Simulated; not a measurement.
# Calculated ¹⁷O NMR of the central transition for CaP₂H₂O₇

Cell: an entry of the Crystallography Open Database (COD) whose atoms were relaxed with PBE, the cell held.

Space group C2/c (No. 15); a = 7.3276, b = 8.1282, c = 9.7632 Å, β = 101.24°.

| site | Wyckoff | site symmetry | x | y | z |
| --- | --- | --- | --- | --- | --- |
| Ca | 4a | -1 | 0.0000 | 0.0000 | 0.0000 |
| H | 8f | 1 | 0.2879 | 0.2054 | 0.3484 |
| P | 8f | 1 | 0.6647 | 0.8862 | 0.1889 |
| O11 | 8f | 1 | 0.7570 | 0.0247 | 0.1236 |
| O15 | 8f | 1 | 0.8087 | 0.8267 | 0.3249 |
| O19 | 8f | 1 | 0.5909 | 0.7425 | 0.0999 |
| O23 | 4e | 2 | 0.5000 | 0.9771 | 0.2500 |

One atom of each set is listed; the run and its k-mesh use a cell of 24 atoms with edges of 5.47, 5.47, 9.76 Å.

Level of theory: DFT, r2SCAN, plane waves and PAW, scalar-relativistic, 500 eV cutoff, Γ-centred 5×5×3 k-points, Fermi–Dirac smearing 0.02 eV.

¹⁷O has I = 5/2 and Q = -25.58 mb (Pyykkö 2018); at 16.4 T its Larmor frequency is ν₀ = 94.7 MHz. Only the quadrupole interaction is simulated: positions count from each site's isotropic chemical shift, and shift anisotropy, dipolar and J coupling are left out, though they dominate static lines narrower than about 10 kHz.

Question: Simulate the second-order pattern (static powder, Gaussian broadening 0.7 kHz) of site O11 (1 P at 1.52 Å; also 1 H at 1.54 Å, 1 Ca at 2.35 Å).

Answer: The calculation gives C_Q = -5.45 MHz and η = 0.36, so ν_Q = 0.818 MHz and the centre of gravity lies at -20.7 ppm (-1.96 kHz).

```
offset (kHz)  height
       -9.25       1
       -8.62      19
       -8.00      46
       -7.37      52
       -6.75      56
       -6.12      61
       -5.49      67
       -4.87      79
       -4.24     100
       -3.62      94
       -2.99      77
       -2.36      70
       -1.74      66
       -1.11      65
       -0.49      64
        0.14      59
        0.77      54
        1.39      61
        2.02      77
        2.64      99
        3.27      68
        3.90      47
        4.52      18
        5.15       1
```

At O11 V_zz points along its bond to P (within 4°).

The largest force is 0.7 eV/Å, so the atoms aren't at the calculated equilibrium and relaxing them would move these values. The entry's hydrogen positions were far off; the other atoms hardly move on relaxation.

Hardware: 1 thread of Intel Xeon 6975P-C (Granite Rapids) (x86_64; 4 cores open to the job, memory cap 3.0 GiB, no GPU), a shared host with a load of 0.5 a core. Wall time 63 s, CPU time 63 s, peak memory 1.3 GiB.
